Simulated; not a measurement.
Input, command and steps of a relaxation.

```yaml
crystal:
  lattice:
    - [5.7832747093, 0.0, 0.0]
    - [-2.8916373546, 5.0084628154, 0.0]
    - [0.0, 0.0, 4.4377877186]
  atoms:
    - { symbol: Li, position: [0.3333333333, 0.6666666667, 0.0] }
    - { symbol: Li, position: [0.6666666667, 0.3333333333, 0.0] }
    - { symbol: Ca, position: [0.5, 0.0, 0.5] }
    - { symbol: Ca, position: [0.5, 0.5, 0.5] }
    - { symbol: Ca, position: [0.0, 0.5, 0.5] }
    - { symbol: Hf, position: [0.0, 0.0, 0.0] }
basis:
  ecutwfc: 420
kpoints:
  mp_grid: { grid: [3, 3, 4] }
hamiltonian:
  xc: pbe
scf:
  occupations: { method: gaussian, width: 0.1 }
  lower_state_search: "off"
output:
  forces: true
  stress: true
  eigenvalues: true
relax:
  adjacent_minimum: "off"
  f_tol: 0.04
  max_steps: 70
  cell: { stress_tol: 0.4 }
```

```bash
dft run input.yaml --threads 1 --pin off --max-ram 2560MiB --backend cpu --events-out ev --progress --plain --runs-dir out
```

The calculation used DFT PBE, scalar-relativistic, plane waves, PAW.

Of 7 frames 6 are shown, positions in Å and forces in eV/Å; the SCF threshold varies from step to step. Steps run on the plane waves of an earlier cell, with a Pulay correction in the pressure. The basis is chosen afresh for the last frame, the zero of the energies, and at times for earlier ones too; energy and pressure can step there, also at an unchanged geometry. Here that happened at step 5 (-3 meV/atom, 0.2 GPa); frames between the last choice of the basis and such a step carry an error that grows, as the cell changes, to that size.

```xyz
6
Lattice="5.7833 0.0000 0.0000 -2.8916 5.0085 0.0000 0.0000 0.0000 4.4378" Properties=species:S:1:pos:R:3:forces:R:3 pbc="T T T" step=1 free_energy_over_end_meV_per_atom=293.14 pressure_GPa=12.88
Li    0.0000    3.3390    0.0000    0.0000    0.0000    0.0000
Li    2.8916    1.6695    0.0000    0.0000    0.0000    0.0000
Ca    2.8916    0.0000    2.2189    0.0000    0.0000    0.0000
Ca    1.4458    2.5042    2.2189    0.0000    0.0000    0.0000
Ca   -1.4458    2.5042    2.2189    0.0000    0.0000    0.0000
Hf    0.0000    0.0000    0.0000    0.0000    0.0000    0.0000
6
Lattice="6.0618 0.0000 0.0000 -3.0309 5.2497 0.0000 0.0000 0.0000 4.6114" Properties=species:S:1:pos:R:3:forces:R:3 pbc="T T T" step=2 free_energy_over_end_meV_per_atom=113.18 pressure_GPa=6.54
Li    0.0000    3.4998    0.0000    0.0000    0.0000    0.0000
Li    3.0309    1.7499    0.0000    0.0000    0.0000    0.0000
Ca    3.0309    0.0000    2.3057    0.0000    0.0000    0.0000
Ca    1.5155    2.6249    2.3057    0.0000    0.0000    0.0000
Ca   -1.5155    2.6249    2.3057    0.0000    0.0000    0.0000
Hf    0.0000    0.0000    0.0000    0.0000    0.0000    0.0000
6
Lattice="6.3439 0.0000 0.0000 -3.1719 5.4939 0.0000 0.0000 0.0000 4.7846" Properties=species:S:1:pos:R:3:forces:R:3 pbc="T T T" step=3 free_energy_over_end_meV_per_atom=23.55 pressure_GPa=2.36
Li    0.0000    3.6626    0.0000    0.0000    0.0000    0.0000
Li    3.1719    1.8313    0.0000    0.0000    0.0000    0.0000
Ca    3.1719    0.0000    2.3923    0.0000    0.0000    0.0000
Ca    1.5860    2.7470    2.3923    0.0000    0.0000    0.0000
Ca   -1.5860    2.7470    2.3923    0.0000    0.0000    0.0000
Hf    0.0000    0.0000    0.0000    0.0000    0.0000    0.0000
6
Lattice="6.5243 0.0000 0.0000 -3.2621 5.6502 0.0000 0.0000 0.0000 4.9008" Properties=species:S:1:pos:R:3:forces:R:3 pbc="T T T" step=4 free_energy_over_end_meV_per_atom=4.39 pressure_GPa=0.37
Li    0.0000    3.7668    0.0000    0.0000    0.0000    0.0000
Li    3.2621    1.8834    0.0000    0.0000    0.0000    0.0000
Ca    3.2621    0.0000    2.4504    0.0000    0.0000    0.0000
Ca    1.6311    2.8251    2.4504    0.0000    0.0000    0.0000
Ca   -1.6311    2.8251    2.4504    0.0000    0.0000    0.0000
Hf    0.0000    0.0000    0.0000    0.0000    0.0000    0.0000
6
Lattice="6.5243 0.0000 0.0000 -3.2621 5.6502 0.0000 0.0000 0.0000 4.9008" Properties=species:S:1:pos:R:3:forces:R:3 pbc="T T T" step=5 free_energy_over_end_meV_per_atom=1.60 pressure_GPa=0.58
Li    0.0000    3.7668    0.0000    0.0000    0.0000    0.0000
Li    3.2621    1.8834    0.0000    0.0000    0.0000    0.0000
Ca    3.2621    0.0000    2.4504    0.0000    0.0000    0.0000
Ca    1.6311    2.8251    2.4504    0.0000    0.0000    0.0000
Ca   -1.6311    2.8251    2.4504    0.0000    0.0000    0.0000
Hf    0.0000    0.0000    0.0000    0.0000    0.0000    0.0000
6
Lattice="6.5813 0.0000 0.0000 -3.2906 5.6995 0.0000 0.0000 0.0000 4.9353" Properties=species:S:1:pos:R:3:forces:R:3 pbc="T T T" step=7 free_energy_over_end_meV_per_atom=0.00 pressure_GPa=0.11
Li    0.0000    3.7997    0.0000    0.0000    0.0000    0.0000
Li    3.2906    1.8998    0.0000    0.0000    0.0000    0.0000
Ca    3.2906    0.0000    2.4677    0.0000    0.0000    0.0000
Ca    1.6453    2.8498    2.4677    0.0000    0.0000    0.0000
Ca   -1.6453    2.8498    2.4677    0.0000    0.0000    0.0000
Hf    0.0000    0.0000    0.0000    0.0000    0.0000    0.0000
```

The start puts this composition into another compound's structure type, which needn't suit it. The cell swells from 21.4 to 30.9 Å³ an atom, so the end can be far from any stable crystal. At the end the space group is P6/mmm (tolerance 0.05 Å).

Time: 8.3 s on 1 thread of AMD EPYC 9R45 96-Core Processor (Zen 5) (shared host), peak memory 0.51 GiB.

The k mesh is coarse. Spin–orbit coupling is left out, which can shift energies with elements as heavy as these.